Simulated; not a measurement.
System: GdZn, 2 atoms in the cell.

Level of theory: LDA with spin–orbit coupling, plane waves, PAW datasets (generated soft set 1) (development build).

Cutoff 420 eV; k-mesh 6×6×6 Γ-centred; Fermi–Dirac smearing of 0.1 eV; starting moments Gd1 7 μB along [0, 0, 1].

```xyz
2
Lattice="3.6000 0.0000 0.0000 0.0000 3.6000 0.0000 0.0000 0.0000 3.7800" Properties=species:S:1:pos:R:3 pbc="T T T"
Gd    0.0000    0.0000    0.0000
Zn    1.8000    1.8000    1.8900
```

(1) What pressure does the calculation give?

Answers

(1) The pressure is -7.08 GPa, so at these settings the cell is stretched and would shrink.

The stress includes the program's correction for the finite plane-wave basis.

The cell is a model and need not be the structure known for this compound. The k-mesh is modest, so these values aren't fully converged in k. With an open f shell the self-consistent state may not be the lowest one. Potentials made with PBE were used with another functional.
